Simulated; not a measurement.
Theory: DFT PBE, scalar-relativistic, plane waves, PAW, and for the lanthanide a 4f-in-core norm-conserving potential. Settings: cutoff 660 eV, Γ-centred meshes spaced at most about 0.3 Å⁻¹, and about 0.25 Å⁻¹ or finer for metals (2π included), Gaussian smearing. No spin polarisation.

These are static total energies at zero pressure.

Two relaxed structures of PrPb5:

A.

```
Pr Pb
1.0
     5.65485    0.00000    0.00000
    -2.82742    4.89724    0.00000
     0.00000    0.00000    6.83380
Pr Pb
1 5
Direct
  0.00000 0.00000 0.50000
  0.33333 0.66667 0.75689
  0.66667 0.33333 0.75689
  0.66667 0.33333 0.24311
  0.33333 0.66667 0.24311
  0.00000 0.00000 0.00000
```

B.

```
Pr Pb
1.0
     0.00000    4.61531    4.61531
     4.61531    0.00000    4.61531
     4.61531    4.61531    0.00000
Pr Pb
1 5
Direct
  0.50000 0.50000 0.50000
  0.37528 0.87491 0.87491
  0.87491 0.37528 0.87491
  0.87491 0.87491 0.37528
  0.87491 0.87491 0.87491
  0.25000 0.25000 0.25000
```

Question: Which is lower in energy, and by how much?

Answer: A is lower, by 112 meV/atom. A has space group P6/mmm (No. 191), 31.5 Å³/atom and no gap on its mesh; B has space group F-43m (No. 216), 32.8 Å³/atom and no gap. Counting all near atoms (those within 1.25 times the shortest distance at each site; a plus sign parts nearer from farther groups; a slash parts the counts of unlike sites), A has Pr 14, Pb 11/14 and B has Pr 16, Pb 6+6/16. The denser one is the lower, and pressure would at first widen the difference. In A, Pr has 2 Pb at 3.42 Å and 12 Pb at 3.71 Å; Pb on a site of symmetry 3m is surrounded by 8 Pb at 3.26–3.66 Å and 3 Pr at 3.71 Å; Pb on a site of symmetry 6/mmm has 2 Pr at 3.42 Å and 12 Pb at 3.66 Å. In B, Pr is surrounded by 16 Pb at 3.83–4.00 Å; Pb on a site of symmetry 3m is surrounded by 6 Pb at 3.26–3.27 Å, 3 Pr at 3.83 Å and 3 Pb at 3.83 Å; Pb on a site of symmetry -43m is surrounded by 12 Pb at 3.83 Å and 4 Pr at 4.00 Å. Both come from invented guesses.

These runs have no spin–orbit coupling, which can matter for Pb. Cells relaxed within their symmetry can be saddle points.

The lanthanide is trivalent by construction, without f bands, f moments or other valences.
